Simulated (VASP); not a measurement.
## HRh: relaxation of cell and atoms with revPBE+D4

Crystal: HRh.

```xyz
2
Lattice="0.0000 2.0755 2.0755 2.0755 0.0000 2.0755 2.0755 2.0755 0.0000" Properties=species:S:1:pos:R:3 pbc="T T T"
H     0.0000    0.0000    0.0000
Rh    3.1133    3.1133    3.1133
```

The cell was built by a generator and needn't be a form met in nature.

| Quantity | Value |
| --- | --- |
| Program | VASP 6.6.1 |
| Task | relaxation of cell and atoms |
| Functional | revPBE |
| Dispersion | D4 |
| Potentials or basis | VASP PAW PBE potentials, release 64 (H, Rh_pv) |
| Cutoff | 600 eV |
| k mesh | 11 × 11 × 11 |
| Occupations | fermi-dirac, width 0.05 eV |
| Spin | no spin polarisation |
| Further INCAR settings | ALGO = Normal; EDIFF = 1e-07; IBRION = 2; EDIFFG = -0.01; NSW = 40; ISIF = 3 |

```json
{"Relaxed volume": "8.45 Å³/atom", "Relaxed cell": "a = 2.881 Å, b = 2.881 Å, c = 2.881 Å, α = 60.00°, β = 60.00°, γ = 60.00°", "Space group after relaxing (to 0.05 Å)": "F-43m (No. 216)", "Energy gained by relaxing": "17.4 meV/atom", "Ionic steps": "3", "Pressure after relaxing": "0.0 GPa", "Band gap on the k mesh": "none (metal or under the smearing width)", "Dispersion energy per atom": "-0.806 eV"}
```

Step by step:
```csv
step,energy change (eV),largest force (eV/Å),pressure (GPa),volume (Å³)
1,0.0000,0.0000,-10.80,17.88
2,-0.0223,0.0000,7.73,16.37
3,-0.0348,0.0000,-0.03,16.91
```

Final structure:
```
H Rh
1.0
     0.00000    2.03708    2.03708
     2.03708    0.00000    2.03708
     2.03708    2.03708    0.00000
H Rh
1 1
Direct
  0.00000 0.00000 0.00000
  0.75000 0.75000 0.75000
```

Levels at points of the mesh, in eV from the Fermi level:
```
           k point  band 5  band 6  band 7  band 8  band 9  band 10  band 11  band 12
(0.00, 0.00, 0.00)   -2.91   -2.91   -2.91   -1.02   -1.02     7.21    19.07    19.07
```

Wall time 15 s on 1 thread of Intel(R) Xeon(R) 6975P-C (Granite Rapids), with other jobs on the host, peak memory 0.15 GiB.

Caveat: the PAW data sets were made with another functional, which shifts forces and pressure a little; pairwise dispersion overbinds metals, which lowers pressure and volume.
